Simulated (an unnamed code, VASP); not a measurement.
# One calculation of MgSe, two programs

```xyz
2
Lattice="0.1562 2.7395 2.7395 2.7395 0.1562 2.7395 2.7395 2.7395 0.1562" Properties=species:S:1:pos:R:3 pbc="T T T"
Mg    0.0000    0.0000    0.0000
Se    2.8176    2.8176    2.8176
```

Change from the starting cell: epitaxial_111 strain -5.6%.

Alike in both runs: task single point; functional r2SCAN; k mesh 8 × 8 × 8; no spin polarisation.

|  | VASP | unnamed code |
| --- | --- | --- |
| version | VASP 6.6.1 | unnamed code |
| potentials or method | VASP PAW PBE potentials, release 64 (Mg, Se) | plane waves, PAW |
| plane-wave cutoff (eV) | 520 | 500 |
| occupations | gaussian, width 0.01 eV | fixed |
| valence electrons in the cell | 8 | 26 |

```csv
,VASP,unnamed code,unnamed code less VASP
gap on the k mesh at the Fermi level (eV),2.11,2.15,+0.035
pressure (GPa),6.5,6.8,+0.32
largest component of the traceless stress (GPa),3.41,3.39,-0.014
```

The two sets of potentials don't hold the same shells in valence.

Caveats: the PAW data sets were made with another functional, which shifts forces and pressure a little (VASP). A k mesh can miss the band edges.
